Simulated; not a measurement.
## Ti₃Te₃Mo₂ polymorphs, one row open

Computed with DFT PBE, scalar-relativistic, plane waves, PAW. All cells share a 420 eV cutoff and Γ-centred k meshes spaced at most about 0.3 Å⁻¹ (about 0.25 or finer for metals, 2π included). No spin polarisation.

All energies are static (0 K, no zero-point motion). Rows are sorted by volume; energies count from the lowest form computed. Coordination counts Te atoms around Mo and Ti (those within 1.25 times the shortest such distance or 1.15 times the sum of covalent radii, 1.27 where that leaves under three; a plus sign parts nearer from farther groups; the shortest distance is added where it exceeds 1.18 times the sum of covalent radii; a slash parts the counts of unlike sites).

```
row   form    source  atoms             coordination  V (Å³/atom)  gap on mesh (eV)  ΔE (meV/atom)
  1   Pmmm  invented      8               Ti 6, Mo 6         18.4                 0            110
  2   Pmmm  invented      8             Ti 4/8, Mo 6         18.4                 0             50
  3    R32  invented      8           Ti 2+2+2, Mo 6         18.9                 0             85
  4  P-6m2  invented      8  Ti 4, Mo 6/6 from 3.7 Å         20.6                 0              ?
  5  P-62m  invented      8             Ti 2+4, Mo 3         20.9                 0              0
```

The cell of row 4:

Space group P-6m2 (No. 187). a = 7.349 Å, b = 7.349 Å, c = 3.523 Å, α = 90.00°, β = 90.00°, γ = 120.00°
```json
{"atom": "Ti", "site": "3k", "symmetry": "mm2", "x": "0.9668", "y": "0.4834", "z": "0.5000"}
{"atom": "Te", "site": "3j", "symmetry": "mm2", "x": "0.6647", "y": "0.8324", "z": "0.0000"}
{"atom": "Mo", "site": "1b", "symmetry": "-6m2", "x": "0.0000", "y": "0.0000", "z": "0.5000"}
{"atom": "Mo", "site": "1e", "symmetry": "-6m2", "x": "0.6667", "y": "0.3333", "z": "0.0000"}
```

**Question.** How far above the lowest form does the open row lie?

**Answer.** 123 meV/atom, which puts it above row 1, the highest in the table. Counting Te atoms around Mo and Ti, row 4 has Ti 4, Mo 6/6 from 3.7 Å and the lowest form (row 5) has Ti 2+4, Mo 3.

An observed structure of this formula, if there is one, may be missing.

The k mesh leaves some 4 meV/atom of noise in the energy of each metallic cell. These runs have no spin–orbit coupling, which can matter for Te. Cells relaxed within their symmetry can be saddle points. Some candidate types were left out of the draw beforehand, so a known form may be missing.
